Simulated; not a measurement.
Space group Pmma (No. 51). a = 5.309 Å, b = 3.422 Å, c = 5.906 Å, α = 90.00°, β = 90.00°, γ = 90.00°
| atom | site | symmetry | x | y | z |
| --- | --- | --- | --- | --- | --- |
| Lu | 2e | mm2 | 0.7500 | 0.0000 | 0.3287 |
| Sc | 2f | mm2 | 0.2500 | 0.5000 | 0.1643 |

Equation of state of this LuSc structure (not necessarily the ground state), with shape and atoms relaxed at each volume where symmetry leaves them free. It has no gap at any of these volumes. Theory: DFT PBE, scalar-relativistic, plane waves, PAW.

Plane waves to 420 eV, a k mesh through Γ of 8×10×6 on the computed 4-atom cell and Gaussian smearing (0.10 eV); no spin polarisation.

```csv
V (Å³/atom),E − E(largest V) (meV/atom),P (GPa)
23.610,34.17,7.83
24.415,1.01,5.48
25.220,-21.04,3.41
26.025,-33.34,1.60
26.830,-37.04,0.00
27.634,-33.21,-1.40
28.439,-22.78,-2.63
29.512,0.00,-4.03
```

Question: Fit a third-order Birch–Murnaghan equation, E = E0 + (9V0B0/16)·[(x − 1)³B0' + (x − 1)²(6 − 4x)] with x = (V0/V)^(2/3), to E(V).

Answer: V0 = 26.81 Å³/atom, B0 = 50 GPa, B0' = 3.3.

Spin-orbit coupling is left out, which matters for the bands of heavy elements. Spin polarisation was left out, and a magnetic state may lie lower.

The cell was found from a structure generator's guess, not taken from experiment.

Cost: of two of the runs behind this (PBE cell relaxation; inputs of 4 atoms), the shorter took 92 s of wall time and the longer 2.7 min, on one thread of Intel Xeon at 2.7 GHz. Launch command: `dft run input.yaml --threads 1 --pin off --max-ram 2560MiB --backend cpu --events-out ev --progress --plain --runs-dir out`. The hosts were shared, so the times are rough. The program was a development build.
